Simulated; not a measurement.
## Guessed and relaxed cells of Zr5Cl

The guess for Zr5Cl was proposed by analogy with related compounds (P-3m1, No. 164). Its size is a guess.

start.cif

```cif
data_structure
_symmetry_space_group_name_H-M 'P-3m1'
_symmetry_Int_Tables_number 164
_cell_length_a 3.2200
_cell_length_b 3.2200
_cell_length_c 15.4000
_cell_angle_alpha 90.000
_cell_angle_beta 90.000
_cell_angle_gamma 120.000
_cell_volume 138.28
loop_
_atom_site_label
_atom_site_type_symbol
_atom_site_symmetry_multiplicity
_atom_site_Wyckoff_symbol
_atom_site_fract_x
_atom_site_fract_y
_atom_site_fract_z
_atom_site_occupancy
Zr1 Zr 2 d 0.33333 0.66667 0.16667 1
Zr2 Zr 2 d 0.66667 0.33333 0.33333 1
Zr3 Zr 1 b 0.00000 0.00000 0.50000 1
Cl1 Cl 1 a 0.00000 0.00000 0.00000 1
```

Level of theory: DFT PBE, scalar-relativistic, plane waves, PAW. Cutoff 420 eV, Gaussian smearing, Γ-centred meshes. Cell and atoms relax first on a coarse mesh, the cell is then made exact in the group found at 0.06 to 0.08 Å, and last on a converged mesh; the steps can't lower the symmetry of their start. No spin polarisation.

end.cif

```cif
data_structure
_symmetry_space_group_name_H-M 'P-3m1'
_symmetry_Int_Tables_number 164
_cell_length_a 3.2439
_cell_length_b 3.2439
_cell_length_c 14.6156
_cell_angle_alpha 90.000
_cell_angle_beta 90.000
_cell_angle_gamma 120.000
_cell_volume 133.19
loop_
_atom_site_label
_atom_site_type_symbol
_atom_site_symmetry_multiplicity
_atom_site_Wyckoff_symbol
_atom_site_fract_x
_atom_site_fract_y
_atom_site_fract_z
_atom_site_occupancy
Zr1 Zr 2 d 0.33333 0.66667 0.14957 1
Zr2 Zr 2 d 0.66667 0.33333 0.32295 1
Zr3 Zr 1 b 0.00000 0.00000 0.50000 1
Cl1 Cl 1 a 0.00000 0.00000 0.00000 1
```

The symmetry stays P-3m1 (No. 164). The volume per atom shrinks by 3.7 %, from 23.0 to 22.2 Å³. The shortest distance goes from 3.17 Å (Zr–Cl and Zr–Zr) to 2.88 Å (Zr–Cl).

```json
{
  "Volume per atom": "22.20 Å³",
  "Density": "6.13 g/cm³",
  "Formation energy": "−0.23 eV/atom",
  "Gap on the 12×12×2 mesh of the 6-atom cell": "0 eV (a metal)"
}
```

The zero of energy is the elements' standard structures at the same level (Cl₂ as a molecule); no fitted shifts are applied.

The last run used Gaussian smearing of 0.10 eV. A structure relaxed within its symmetry needn't be a true minimum. Another cell of the same search, in P-6m2, lies 62 meV/atom lower, so this cell isn't the stable form at this level.

Wall time of the runs with 6 atoms in the input, where recorded: PBE single point, 28 s; PBE cell relaxation (3 runs), 26 s to 2 min each. They ran on one thread of Intel Xeon at 2.5 GHz (Skylake/Cascade Lake). Launch command: `dft run input.yaml --threads 1 --pin off --max-ram 2560MiB --backend cpu --events-out ev --progress --plain --runs-dir out`. The times give a sense of scale, and aren't a controlled comparison. The hosts were shared, and the program was a development build.
